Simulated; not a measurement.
## La2O3, single run

Launch command:

```bash
dft run input.yaml --threads 1 --pin off --max-ram 2560MiB --backend cpu --events-out ev --progress --plain --runs-dir out
```

The input file (plane waves):

```yaml
crystal:
  lattice:
    - [7.50085579, 0.0, 0.0]
    - [-3.7504279, 6.49593725, 0.0]
    - [0.0, 0.0, 11.73962104]
  atoms:
    - { symbol: La, position: [0.3333, 0.6667, 0.25] }
    - { symbol: La, position: [0.6667, 0.3333, 0.75] }
    - { symbol: O, position: [0.25, 0.25, 0.0] }
    - { symbol: O, position: [0.75, 0.0, 0.0] }
    - { symbol: O, position: [0.0, 0.75, 0.0] }
  symmetry: { tolerance: 0.0003 }
kpoints:
  mp_grid: { grid: [5, 5, 3], shift: [0, 0, 0] }
magnetization:
  spin_polarized: false
scf:
  occupations: { method: cold, width: 0.0179 }
  max_iter: 50
hamiltonian:
  pseudopotentials: { kind: paw }
  xc: r2scan
basis:
  ecutwfc: 500
output:
  forces: true
  stress: true
  eigenvalues: true
```

Origin of the cell: a known structure type with other elements, at an estimated volume, so it need not be a known compound.

Output (shortened):

```
Warning: the atoms were moved onto the symmetric positions of the space group found under crystal.symmetry.tolerance 3.0e-4 (fractional; no operation is sought that the atoms, as they stand i […]
Pseudopotentials: kind: paw
Pseudopotential: La, paw, valence charge 11, recommended cutoff 500 eV (meta_gga), La.paw
Pseudopotential: O, paw, valence charge 6, recommended cutoff 500 eV (meta_gga), O.paw
Functional definition: r2SCAN
  exchange = r2scan_x(k0 = k0, k1 = k1, a1 = a1)
  correlation = r2scan_c
Crystal: 5 atoms, lattice volume = 572.014 Å³
Basis set: ecut = 500 eV, 14533 PW (Γ), exchange–correlation on 240×240×360 points (64 copies of the dense FFT grid, shifted against one another)
Bands: 25, of which v1, the nominal top of the filled ones, is band 20 counted from 1 (19 counted from 0)
Symmetry: 6 space group operations
[… 8 lines left out …]
Initial density: superposition of atomic densities (neutral atoms: chi_scale 0, normalization atom), corrected by the library's trained network
Functional: x = r2scan, c = r2scan; τ floored in thin density (d = 2e-4 eV/Å³)
SCF iter   1: F=—  HF=-14212.081499 eV  Δρ=3.30e-2  dr2=1.94e1  dr2_τ=2.17e-1
SCF iter   2: F=—  HF=-14242.212928 eV  S|Δr|=    0.00e0  Δρ=4.14e-1  dr2=1.76e3  dr2_τ=1.74e1  recentre
SCF iter   3: F=—  HF=-14211.885051 eV  S|Δr|=    0.00e0  Δρ=2.25e-2  dr2=5.53e0  dr2_τ=3.26e-1  defer=41
SCF iter   4: F=—  HF=-14211.814979 eV  S|Δr|=    0.00e0  Δρ=2.14e-2  dr2=5.29e0  dr2_τ=2.90e-2  defer=60
[… 42 lines left out …]
SCF iter  47: F=—  HF=-14210.945240 eV  S|Δr|=    0.00e0  Δρ=1.82e-3  dr2=2.89e-2  dr2_τ=3.77e-4  defer=47  recentre
SCF iter  48: F=—  HF=-14210.945051 eV  S|Δr|=    0.00e0  Δρ=1.40e-3  dr2=1.69e-2  dr2_τ=1.92e-4
SCF iter  49: F=—  HF=-14210.944862 eV  S|Δr|=    0.00e0  Δρ=1.18e-3  dr2=1.15e-2  dr2_τ=1.63e-4
SCF iter  50: F=—  HF=-14210.945144 eV  S|Δr|=    0.00e0  Δρ=1.39e-3  dr2=1.66e-2  dr2_τ=2.14e-4
Error: did not converge after 50 iterations: dr2 = 1.66e-2 (threshold 1.00e-7), under the density mixer `msr1`, which `scf.mixing.algorithm: auto` chose by the deck's other keys (type `scf.mixing.algorithm: msr1` to keep it); […]
```

What went wrong?

It holds a lattice typed in bohr: `crystal.lattice` scaled. The calculation stopped without meeting its thresholds.

Time: 3.9 min on 1 thread of Arm Neoverse V2, with other jobs on the host, peak memory 1.5 GiB, from the program's own first density.
